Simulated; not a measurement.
Level of theory: DFT PBE, scalar-relativistic, plane waves, PAW. Cutoff 420 eV, Γ-centred meshes of about 0.25 Å⁻¹ or finer for metals and 0.3 Å⁻¹ for insulators (2π included), Gaussian smearing. No spin polarisation.

These are static total energies at zero pressure.

Two relaxed structures of Sn2GeO2:

A.

```cif
data_structure
_symmetry_space_group_name_H-M 'P-3m1'
_symmetry_Int_Tables_number 164
_cell_length_a 3.8726
_cell_length_b 3.8726
_cell_length_c 6.7344
_cell_angle_alpha 90.000
_cell_angle_beta 90.000
_cell_angle_gamma 120.000
_cell_volume 87.47
loop_
_atom_site_label
_atom_site_type_symbol
_atom_site_symmetry_multiplicity
_atom_site_Wyckoff_symbol
_atom_site_fract_x
_atom_site_fract_y
_atom_site_fract_z
_atom_site_occupancy
Sn1 Sn 2 d 0.33333 0.66667 0.21009 1
Ge1 Ge 1 b 0.00000 0.00000 0.50000 1
O1 O 2 d 0.33333 0.66667 0.89135 1
```

B.

```cif
data_structure
_symmetry_space_group_name_H-M 'P-3m1'
_symmetry_Int_Tables_number 164
_cell_length_a 3.0851
_cell_length_b 3.0851
_cell_length_c 11.6400
_cell_angle_alpha 90.000
_cell_angle_beta 90.000
_cell_angle_gamma 120.000
_cell_volume 95.95
loop_
_atom_site_label
_atom_site_type_symbol
_atom_site_symmetry_multiplicity
_atom_site_Wyckoff_symbol
_atom_site_fract_x
_atom_site_fract_y
_atom_site_fract_z
_atom_site_occupancy
Sn1 Sn 2 d 0.66667 0.33333 0.37724 1
Ge1 Ge 1 a 0.00000 0.00000 0.00000 1
O1 O 2 d 0.66667 0.33333 0.91981 1
```

Question: Which would you expect to be lower, and how large is the difference?

Answer: B is lower, by 80 meV/atom. A has space group P-3m1 (No. 164), 17.5 Å³/atom and no gap on its mesh; B has space group P-3m1 (No. 164), 19.2 Å³/atom and no gap. The shortest distance is 2.15 Å (Sn–O) in A and 2.01 Å (Ge–O) in B. The lower one is the more open, so pressure narrows the difference. In A, around Sn lie 1 O at 2.15 Å, 3 O at 2.34 Å and 3 Ge at 2.97 Å; Ge has 6 Sn at 2.97 Å; around O lie 1 Sn at 2.15 Å, 3 Sn at 2.34 Å and 3 O at 2.67 Å. In B, Sn is surrounded by 6 Sn at 3.09 Å, 3 Sn at 3.37 Å and 3 O at 3.89 Å; Ge has 6 O at 2.01 Å; O has 3 Ge at 2.01 Å, 3 O at 2.58 Å, 6 O at 3.09 Å, 3 Ge at 3.68 Å and 3 Sn at 3.89 Å. Both come from trial cells of a structure search.

No dispersion correction is applied, so the spacing and binding between layers, chains or molecules are poorly described (P-3m1 at 19.2 Å³/atom), and this can change margins and order among such cells. Cells relaxed within their symmetry can be saddle points.

Of two of the runs behind this (PBE cell relaxation; inputs of 5 atoms), the shorter took 1.8 min of wall time and the longer 2.9 min, on one thread of Intel Xeon at 2.7 GHz. Launch command: `dft run input.yaml --threads 1 --pin off --max-ram 2560MiB --backend cpu --events-out ev --progress --plain --runs-dir out`. The hosts were shared, and the program was a development build.
